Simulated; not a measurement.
BeSe in the h-MgO-type structure (no longer in that coordination) was relaxed with 4 functionals in a PAW code, cell and atoms free, the symmetry of the start kept (meshes: PBE 12×12×6, r2SCAN 12×12×4, PBEsol 12×12×4, LDA 12×12×4). Computed, not measured; no magnetism was allowed, and whether the structure is a known phase isn't checked.

The r2SCAN result:
```cif
data_structure
_symmetry_space_group_name_H-M 'P 1'
_symmetry_Int_Tables_number 1
_cell_length_a 3.6678
_cell_length_b 3.6678
_cell_length_c 7.4083
_cell_angle_alpha 90.000
_cell_angle_beta 90.000
_cell_angle_gamma 120.000
_cell_volume 86.31
loop_
_atom_site_label
_atom_site_type_symbol
_atom_site_fract_x
_atom_site_fract_y
_atom_site_fract_z
_atom_site_occupancy
Be1 Be 0.33333 0.66667 0.25000 1
Be2 Be 0.66667 0.33333 0.75000 1
Se1 Se 0.66667 0.33333 0.25000 1
Se2 Se 0.33333 0.66667 0.75000 1
```

It is hexagonal, P6_3/mmc (No. 194); a = 3.668 Å, c = 7.408 Å in the conventional setting, 21.58 Å³ an atom. Be has 3 Se at 2.12 Å; Se has 3 Be at 2.12 Å.

Q: Order the functionals by the relaxed volume, smallest first.
A. PBE
B. LDA
C. r2SCAN
D. PBEsol

A: B (18.44 Å³/atom), D (19.14 Å³/atom), C (21.58 Å³/atom), A (23.35 Å³/atom).

Q: How does the cell change with PBE?

A: a = 3.674 Å, c = 7.989 Å; the volume differs by +8.2 % from r2SCAN's. Around Be lie 3 Se at 2.12 Å; around Se lie 3 Be at 2.12 Å.

Q: How does the cell change with LDA?

A: a = 3.650 Å, c = 6.392 Å; the volume differs by -14.6 % from r2SCAN's. Around Be lie 3 Se at 2.11 Å; around Se lie 3 Be at 2.11 Å.

Q: Held at the r2SCAN cell, what mean stress do LDA and PBE find, and does its sign point to their own minimum?

A: Yes. LDA -2.48 GPa, and its relaxed volume is -14.6 % from r2SCAN's; PBE +0.69 GPa, and its relaxed volume is +8.2 % from r2SCAN's. Compression counts positive, so a positive stress asks for a larger cell.

Wall-clock times with 4 atoms in the input: LDA single point, 10 s; PBE band structure, 25 s; LDA relaxation, 48 s; PBEsol relaxation, 53 s; r2SCAN relaxation, 1.8 min; PBE relaxation, 3.6 min. They ran on 2 threads (processor not recorded). Each time covers all that its run computed. The program was a development build.
